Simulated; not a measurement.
Two states of MnCoO2

```
Co Mn O
1.0
     0.00000    2.83647    0.00000
     2.71943   -1.41823    0.00000
     1.46221    0.00000   -5.61349
Co Mn O
1 1 2
Direct
  0.50000 0.00000 0.50000
  0.00000 0.00000 0.00000
  0.41600 0.83200 0.85700
  0.58400 0.16800 0.14300
```

Single point with PBE, with U_eff = 4.42 eV on Co d, U_eff = 5.42 eV on Mn d (all-electron-ortho-atomic projectors). Cutoff 420 eV, PAW datasets, 7×7×3 Γ-centred k mesh, fermi-dirac filling (width 0.1 eV).

State A: Co1 up, Mn2 down (collinear spin). State B: Co1 up, Mn2 up (collinear spin).

Problem. Compare the two self-consistent states.

Solution. State A is lower by 1.3 meV an atom at zero smearing.

| state | free energy (meV/atom) | largest moment in a small sphere (μB) | net moment (μB/cell) | gap on mesh (eV) | pressure (GPa) | largest force (eV/Å) |
| --- | --- | --- | --- | --- | --- | --- |
| A | 0.0 | 3.08 | 2.00 | 0.61 | 44.2 | 8.04 |
| B | 1.4 | 3.09 | 6.00 | 0.88 | 44.7 | 8.00 |

Origin: a known structure type with other elements, at an estimated volume, so it need not be a known compound. Caveats: atoms or cell far from equilibrium; gaps of Fe, Co and Ni magnets come out low on these datasets; an odd or shifted mesh can miss the band edges, so this level's true gap may be smaller.

Timing: of two timed runs behind this (inputs of 4 atoms), the shorter needed 80 s of wall time and the longer 82 s, on one thread (processor not recorded). The program was a development build.
